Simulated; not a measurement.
YP in the zincblende structure, relaxed with r2SCAN, was run under altered settings. All numbers are computed, without spin polarisation but where a row says otherwise.

```yaml
crystal:
  lattice:
    - [0.00000, 3.14490, 3.14490]
    - [3.14490, 0.00000, 3.14490]
    - [3.14490, 3.14490, 0.00000]
  atoms:
    - { symbol: Y, position: [0.00000, 0.00000, 0.00000] }
    - { symbol: P, position: [0.25000, 0.25000, 0.25000] }
```

The base run's other keys:
```yaml
kpoints:
  mp_grid: { grid: [4, 4, 4] }
hamiltonian:
  xc: hse06
scf:
  occupations: { method: fixed }
  n_extra_bands: 4
```

It takes 14 iterations with 1243 plane waves at 420 eV and 8 k points, and leaves a mean stress of -0.22 GPa. The gap over this mesh is 2.373 eV. It ran on 4 threads of Arm Neoverse N1, with other jobs on the host.

Outcomes, with energy and stress as changes against the base:

| setting | outcome | ΔF (meV/atom) | Δ mean stress (GPa) | gap on the mesh (eV) | iterations | wall time |
| --- | --- | --- | --- | --- | --- | --- |
| PBE hybrid, exx coeff 0.75, omega 0.1 1/Å | converged | – | -0.3 | 4.986 | 18 | 12 s |
| scf.exx.singularity: none | converged | -0.4 | 0.0 | 2.373 | 14 | 9.3 s |
| PBE hybrid, exx coeff 0.2, unscreened | converged | – | 0.0 | 2.774 | 13 | 9 s |
| PBE hybrid, exx coeff 0.35, omega 0.3 1/Å | converged | – | 0.0 | 2.419 | 13 | 9.5 s |
| scf.n_extra_bands: 1 | converged | 0.0 | 0.0 | 2.373 | 15 | 9.1 s |

A dash marks a value that wasn't obtained or can't be compared. Stress is positive in compression. The base took 9.4 s.

- PBE hybrid, exx coeff 0.75, omega 0.1 1/Å. That is 75 % exact exchange, screened with ω = 0.1 1/Å, against HSE06's 25 % screened at 0.208 1/Å. The mean stress moves by -0.3 GPa and the gap on the mesh by +2.613 eV (to 4.986). Totals of different functionals aren't comparable. The program warns that on this mesh the truncation of the exchange isn't bounded, so part of the change can be an error of the mesh.
- PBE hybrid, exx coeff 0.2, unscreened. That is 20 % exact exchange, at all ranges, against HSE06's 25 % screened at 0.208 1/Å. The mean stress moves by 0.0 GPa and the gap on the mesh by +0.401 eV (to 2.774). Totals of different functionals aren't comparable.
- PBE hybrid, exx coeff 0.35, omega 0.3 1/Å. That is 35 % exact exchange, screened with ω = 0.3 1/Å, against HSE06's 25 % screened at 0.208 1/Å. The mean stress moves by 0.0 GPa and the gap on the mesh by +0.046 eV (to 2.419). Totals of different functionals aren't comparable.

Within 1 meV an atom, 0.1 GPa and 0.005 eV of the base stay: scf.exx.singularity: none; scf.n_extra_bands: 1.

The runs are scalar-relativistic, without spin-orbit coupling.

The program warns that its thresholds are loose for a hybrid's stress.

The meshes of the hybrids are coarse, so their gaps aren't converged to the digits shown.
